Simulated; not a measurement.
## Trial structures of AlIn2Sb3: starts and ends

Level of theory: DFT PBE, scalar-relativistic, plane waves, PAW. All cells share a 420 eV cutoff and Γ-centred k meshes spaced at most about 0.3 Å⁻¹ (about 0.25 or finer for metals, 2π included). No spin polarisation in the final relaxations.

Each guess was relaxed in cell and atoms at zero pressure, within the symmetry of its start. These are static total energies at zero pressure. Coordination counts Sb atoms around Al and In (those within 1.25 times the shortest such distance or 1.15 times the sum of covalent radii, 1.27 where that leaves under three; the shortest distance is added where it exceeds 1.18 times the sum of covalent radii; a slash parts the counts of unlike sites).

| guess | made from | start group | V start (Å³/atom) | end group | V end (Å³/atom) | coordination at the end | gap on mesh (eV) | E over the lowest end (meV/atom) |
| --- | --- | --- | --- | --- | --- | --- | --- | --- |
| 1 | random cell | P4mm | 28.6 | P4mm | 35.7 | Al 5, In 4/5 from 3.3 Å | 0 | 82 |
| 2 | Zr2Al3Cr type | R-3m | 29.3 | ? | ? | ? | ? | ? |
| 3 | random cell | P4/mmm | 30.4 | P4/mmm | 32.1 | Al 2, In 2 | 0 | 297 |
| 4 | Ce2CuGe3 type | P-6m2 | 25.0 | P-6m2 | 26.6 | Al 5 from 3.1 Å, In 9 from 3.5 Å | 0 | 0 |
| 5 | CsCu3O2 type | P-3m1 | 31.2 | P6/mmm | 31.0 | Al 12 from 4.1 Å, In 6 | 0 | 225 |

Guess 2 as it starts:

```yaml
crystal:
  lattice:
    - [3.15867, 1.82366, 5.08090]
    - [-3.15867, 1.82366, 5.08090]
    - [0.00000, -3.64732, 5.08090]
  atoms:
    - { symbol: Al, position: [0.00000, 0.00000, 0.00000] }
    - { symbol: In, position: [0.62892, 0.62892, 0.62892] }
    - { symbol: In, position: [0.37108, 0.37108, 0.37108] }
    - { symbol: Sb, position: [0.00000, 0.50000, 0.00000] }
    - { symbol: Sb, position: [0.50000, 0.00000, 0.00000] }
    - { symbol: Sb, position: [0.00000, 0.00000, 0.50000] }
```

Q: Predict the end of this guess and its energy over the lowest end.

A: It ends in space group R-3m (No. 166), with a = 6.625 Å, c = 13.286 Å, 28.1 Å³/atom and no gap. It lies 26 meV/atom over the lowest end, above guess 4 and below guess 1. Counting Sb atoms around Al and In, this end has Al 6, In 9 from 3.4 Å and the lowest (guess 4) has Al 5 from 3.1 Å, In 9 from 3.5 Å.

```cif
data_structure
_symmetry_space_group_name_H-M 'R-3m:H'
_symmetry_Int_Tables_number 166
_cell_length_a 6.6249
_cell_length_b 6.6249
_cell_length_c 13.2856
_cell_angle_alpha 90.000
_cell_angle_beta 90.000
_cell_angle_gamma 120.000
_cell_volume 504.97
loop_
_atom_site_label
_atom_site_type_symbol
_atom_site_symmetry_multiplicity
_atom_site_Wyckoff_symbol
_atom_site_fract_x
_atom_site_fract_y
_atom_site_fract_z
_atom_site_occupancy
Al1 Al 3 a 0.00000 0.00000 0.00000 1
In1 In 6 c 0.33333 0.66667 0.28933 1
Sb1 Sb 9 d 0.83333 0.16667 0.16667 1
```

Formation energies are uncorrected and refer to the elements' standard structures at the same level.

Q: Is the lowest end bound against the elements?

A: No: its formation energy is +0.11 eV/atom. A positive value: parting into the elements would lower its energy.

These runs have no spin–orbit coupling, which can matter for Sb. Cells relaxed within their symmetry can be saddle points. A lower structure may well exist outside this small set. Some candidate types were left out of the draw beforehand, so a known form may be missing.

Time and hardware: 5 of the runs behind this (PBE cell relaxation; inputs of 6 atoms) took 3.4 to 10 min of wall time each (median 6.6 min), on one thread of Intel Xeon at 2.5 GHz (Skylake/Cascade Lake). Launch command: `dft run input.yaml --threads 1 --pin off --max-ram 2560MiB --backend cpu --events-out ev --progress --plain --runs-dir out`. The hosts were shared with other jobs. The program was a development build.
